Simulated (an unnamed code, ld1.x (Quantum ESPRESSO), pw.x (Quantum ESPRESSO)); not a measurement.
# From atom to crystal: TM potential for Al

ld1.x (Quantum ESPRESSO) 7.5 input, shortened:

```
&input
   title='Al', zed=13., rel=1, dft='PBE', iswitch=3,
   config='[Ne] 3s2 3p1 3d-2'
 /
 &inputp
   pseudotype=2, tm=.true., lloc=0,
   nlcc=.false.
 /
3
3P  2  1   1.00   0.00  2.85  2.85  0.0
3D  3  2  -2.00   0.20  2.60  2.60  0.0
3S  1  0   2.00   0.00  1.65  1.65  0.0
 &test
   configts(1)='3s2 3p1'
 /
```

Crystal test: bcc Al in pw.x 7.5, no spin, 14³ k-points, Fermi–Dirac smearing 0.01 Ry, cutoffs 40/160 Ry. The reference is all-electron LAPW (unnamed code) with the same functional, mesh and smearing; V0 and B0 come from Birch–Murnaghan fits to the pressures at five volumes. Errors are pseudo minus all-electron; Δ is the rms difference of the E(V) curves that follow from these fits, minima aligned, over ±6 % about the mean V0. Mesh and smearing are coarse, so the numbers serve the comparison and aren't converged zero-temperature values; the lattice is a test structure that the element need not adopt.

All-electron: a0 = 3.237 Å (V0 = 16.96 Å³/atom), B0 = 68.4 GPa.

How far does the potential miss the all-electron equation of state?

mean pressure error (GPa): +0.33; a0 (Å): 3.243; a0 error (%): +0.16; B0 error (%): -1.0; Δ (meV/atom): 1.2. The largest radius (2.85 bohr) exceeds half the bond length (2.65 bohr), so the spheres overlap, which is one possible source of error among others.

| V (Å³/atom) | P all-electron (GPa) | P pseudo (GPa) |
| --- | --- | --- |
| 16.098 | 4.02 | 4.38 |
| 16.521 | 1.91 | 2.26 |
| 16.945 | 0.07 | 0.41 |
| 17.369 | -1.53 | -1.22 |
| 17.792 | -2.94 | -2.64 |

At the middle volume, how do free energy and pressure move when the wave cutoff is lowered (ecutrho kept at four times it)?

```csv
cutoff (Ry),shift of F (meV/atom),shift of P (GPa)
18,+43.2,-0.51
24,+16.2,-0.57
32,+0.9,-0.09
```

Input at the middle volume:

```
&control
  calculation='scf', prefix='x', pseudo_dir='./', outdir='./tmp', tstress=.true., disk_io='none'
/
&system
  ibrav=0, nat=1, ntyp=1, ecutwfc=40, ecutrho=160, nbnd=8,
  occupations='smearing', smearing='fd', degauss=0.01
/
&electrons
  conv_thr=1e-09, mixing_beta=0.4, electron_maxstep=70
/
ATOMIC_SPECIES
Al 1.0 Al.UPF
CELL_PARAMETERS angstrom
  -1.61805716 1.61805716 1.61805716
  1.61805716 -1.61805716 1.61805716
  1.61805716 1.61805716 -1.61805716
ATOMIC_POSITIONS crystal
Al 0.0000 0.0000 0.0000
K_POINTS automatic
14 14 14 0 0 0
```

```bash
pw.x < Al.scf.in > Al.scf.out
```

Lines of the output:

```
Message from routine setup:
     using ibrav=0 with symmetry is DISCOURAGED, use correct ibrav instead
     lattice parameter (alat)  =       5.2961  a.u.
     unit-cell volume          =     114.3505 (a.u.)^3
     number of electrons       =         3.00
     number of Kohn-Sham states=            8
     kinetic-energy cutoff     =      40.0000  Ry
     charge density cutoff     =     160.0000  Ry
     scf convergence threshold =      1.0E-09
     Exchange-correlation= PBE
     number of k points=   104  Fermi-Dirac smearing, width (Ry)=  0.0100
     iteration #  1     ecut=    40.00 Ry     beta= 0.40
     total energy              =      -4.14287899 Ry
     estimated scf accuracy    <       0.00544764 Ry
     iteration #  2     ecut=    40.00 Ry     beta= 0.40
     total energy              =      -4.14282361 Ry
     estimated scf accuracy    <       0.00184048 Ry
     iteration #  3     ecut=    40.00 Ry     beta= 0.40
     total energy              =      -4.14285603 Ry
     estimated scf accuracy    <       0.00000147 Ry
     iteration #  4     ecut=    40.00 Ry     beta= 0.40
     total energy              =      -4.14285674 Ry
     estimated scf accuracy    <       0.00000064 Ry
     iteration #  5     ecut=    40.00 Ry     beta= 0.40
     the Fermi energy is     7.6827 ev
!    total energy              =      -4.14285675 Ry
     estimated scf accuracy    <          5.2E-10 Ry
     smearing contrib. (-TS)   =      -0.00173548 Ry
     The total energy is F=E-TS. E is the sum of the following terms:
     one-electron contribution =       2.80029193 Ry
     hartree contribution      =       0.00479732 Ry
     xc contribution           =      -1.59034446 Ry
     ewald contribution        =      -5.35586606 Ry
     convergence has been achieved in   5 iterations
          total   stress  (Ry/bohr**3)                   (kbar)     P=        4.08
     Message from routine punch:
     Nothing written, as per user request (disk_io='none')
```

The 8 pw.x runs together took about 43 s on one core of a shared server CPU.
